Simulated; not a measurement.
# AlAs: the cost of one run

Program: an electronic-structure code. Level of theory: DFT PBE, scalar-relativistic, plane waves, PAW. These are calculated values, not measurements.

## 1. The system as given

It takes space group P6_3mc (No. 186, hexagonal). Conventional cell: a = 4.046 Å, b = 4.046 Å, c = 13.256 Å, α = 90.00°, β = 90.00°, γ = 120.00°. Around Al (site symmetry 3m) lie 4 As at 2.48 Å. Around Al (site symmetry 3m) lie 4 As at 2.48 to 2.49 Å. As (site symmetry 3m) has 4 Al at 2.48 Å as nearest neighbours. As (site symmetry 3m) has 4 Al at 2.48 to 2.49 Å as nearest neighbours.

Coordinates:

```
CELL_PARAMETERS angstrom
4.04568 0.00000 0.00000
-2.02284 3.50366 0.00000
0.00000 0.00000 13.25619
ATOMIC_POSITIONS crystal
Al 0.00000 0.00000 0.09365
Al 0.00000 0.00000 0.59365
Al 0.33333 0.66667 0.34373
Al 0.66667 0.33333 0.84373
As 0.00000 0.00000 0.40663
As 0.00000 0.00000 0.90663
As 0.33333 0.66667 0.15599
As 0.66667 0.33333 0.65599
```

The start is the relaxed end of an invented cell (made as: 4-connected net, two elements alternating (P6_3mc, No. 186)), taken up again for a closer look.

## 2. A first look at the guess

Input file input.yaml:

```yaml
crystal:
  lattice:
    - [4.0456771, 0.0, 0.0]
    - [-2.0228386, 3.5036592, 0.0]
    - [0.0, 0.0, 13.2561922]
  atoms:
    - { symbol: Al, position: [0.0, 0.0, 0.093654] }
    - { symbol: Al, position: [0.0, 0.0, 0.593654] }
    - { symbol: Al, position: [0.3333333, 0.6666667, 0.343728] }
    - { symbol: Al, position: [0.6666667, 0.3333333, 0.843728] }
    - { symbol: As, position: [0.0, 0.0, 0.406631] }
    - { symbol: As, position: [0.0, 0.0, 0.906631] }
    - { symbol: As, position: [0.3333333, 0.6666667, 0.155987] }
    - { symbol: As, position: [0.6666667, 0.3333333, 0.655987] }
basis:
  ecutwfc: 420
kpoints:
  mp_grid: { grid: [6, 6, 2] }
hamiltonian:
  xc: pbe
scf:
  occupations: { method: gaussian, width: 0.1 }
  lower_state_search: "off"
output:
  forces: true
  stress: true
  eigenvalues: true
```

Run with:

```sh
dft run input.yaml --threads 4 --pin off --max-ram 8192MiB --backend cpu --events-out ev --progress --plain --runs-dir out
```

What time and memory should one allow on 4 threads of Arm Neoverse V1, shared host?

About 2.2 s, with a peak of 0.51 GiB.
